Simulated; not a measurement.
# Structures of Se3O: which is lowest?

Plane-wave DFT with scalar-relativistic PAW potentials, cutoff 420 eV, Γ-centred meshes chosen by cell and gap, Gaussian smearing with energies taken to zero width. Every cell was relaxed (cell and atoms) in a run of its own, within the symmetry of its start. Functional: PBE.

Relaxed structures (starts from databases or built by putting these elements on another compound's sites):
A. Pm-3m, 4 atoms in the computed cell, a = 4.460 Å; sites (symmetry × multiplicity) Se 4/mm.m × 3, O m-3m × 1; start: built
B. P6_3/mmc, 8 atoms in the computed cell, a = 3.885 Å, c = 10.801 Å; sites (symmetry × multiplicity) Se -6m2 × 2 + 3m. × 4, O -6m2 × 2; start: built
C. Fm-3m, 4 atoms in the computed cell, a = 6.405 Å; sites (symmetry × multiplicity) Se -43m × 8 + m-3m × 4, O m-3m × 4; start: built

Task: Rank them by energy. Could pressure change the order?

Result:
```csv
structure,group,E − E(lowest) (meV/atom),V (Å³/atom),gap on mesh (eV)
B,P6_3/mmc,0.0,17.65,0.00
A,Pm-3m,287,22.17,0.00
C,Fm-3m,347,16.42,0.00
```

B is lowest, 287 meV/atom under A. C is denser by 1.23 Å³/atom, so pressure favours it: ΔE/ΔV, with ΔE in eV and 1 eV/Å³ = 160.2 GPa, gives about 45 GPa for equal enthalpy if both cells were rigid; at such pressures compression changes ΔV much, so this is a scale only. Other structures may lie lower than all of these, and vibrations aren't counted.

Spin polarisation was left out, and a magnetic state may lie lower.

Run times: 3 timed runs behind this (PBE cell relaxation; inputs of 4 to 8 atoms) needed 13 to 81 s of wall time each, on one thread of Intel Xeon 6975P-C (Granite Rapids). Launch command: `dft run input.yaml --threads 1 --pin off --max-ram 2560MiB --backend cpu --events-out ev --progress --plain --runs-dir out`. The hosts were shared, and the program was a development build.
